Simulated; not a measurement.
A generator proposed this cell of MoF4.

```cif
data_structure
_symmetry_space_group_name_H-M 'P 1'
_symmetry_Int_Tables_number 1
_cell_length_a 4.4313
_cell_length_b 4.4313
_cell_length_c 4.4313
_cell_angle_alpha 109.471
_cell_angle_beta 109.471
_cell_angle_gamma 109.471
_cell_volume 66.98
loop_
_atom_site_label
_atom_site_type_symbol
_atom_site_fract_x
_atom_site_fract_y
_atom_site_fract_z
_atom_site_occupancy
Mo1 Mo 0.00000 0.00000 0.00000 1
F1 F 0.50000 0.50000 0.50000 1
F2 F 0.00000 0.00000 0.50000 1
F3 F 0.00000 0.50000 0.00000 1
F4 F 0.50000 0.00000 0.00000 1
```

Method: DFT PBE, scalar-relativistic, plane waves, PAW. Cutoff 420 eV; k points 6×6×6 on the computed 5-atom cell (Γ-centred); Gaussian smearing, width 0.10 eV; collinear spin from starting moments 1.0 0.0 0.0 0.0 0.0 μB.

Energies over the elements count from the elements' standard structures at the same level (F₂ as a molecule), with no fitted energy shifts.

Question: How far from equilibrium is it?

Answer: The pressure is -19.4 GPa (it wants to contract), the largest force is 0.00 eV/Å (symmetry fixes the atoms), and the energy is −1.95 eV/atom against the elements. The shortest distance is 2.22 Å.

Question: Is it a good guess?

Answer: A fair one: relaxing gains about 0.16 eV/atom (the start's value is from the coarse mesh, so the gain is rough) in 9 ionic steps and ends at −2.11 eV/atom on the finer mesh. The symmetry stays Im-3m (No. 229). The volume per atom shrinks by 16.5 %, from 13.4 to 11.2 Å³. The shortest distance goes from 2.22 Å (Mo–F) to 2.09 Å (Mo–F). Conventional cell: a = 4.818 Å. Mo is surrounded by 8 F at 2.09 Å; around F lie 2 Mo at 2.09 Å and 6 F at 2.41 Å.

The last run used collinear spin, a 12×12×12 mesh for its 5-atom cell and Gaussian smearing of 0.10 eV. Another magnetic order may lie lower. The relaxation can't lower the symmetry of the start, and the grade says only how near the guess is to its own end. Symmetry constrained the relaxation, so the result can be a saddle point.

Wall time of the runs with 5 atoms in the input, where recorded: PBE single point, 7.1 s; PBE cell relaxation (2 runs), 32 to 42 s each. They ran on one thread of Intel Xeon at 2.7 GHz. Launch command: `dft run input.yaml --threads 1 --pin off --max-ram 2560MiB --backend cpu --events-out ev --progress --plain --runs-dir out`. This isn't a like-for-like benchmark. The hosts were shared, and the program was a development build.
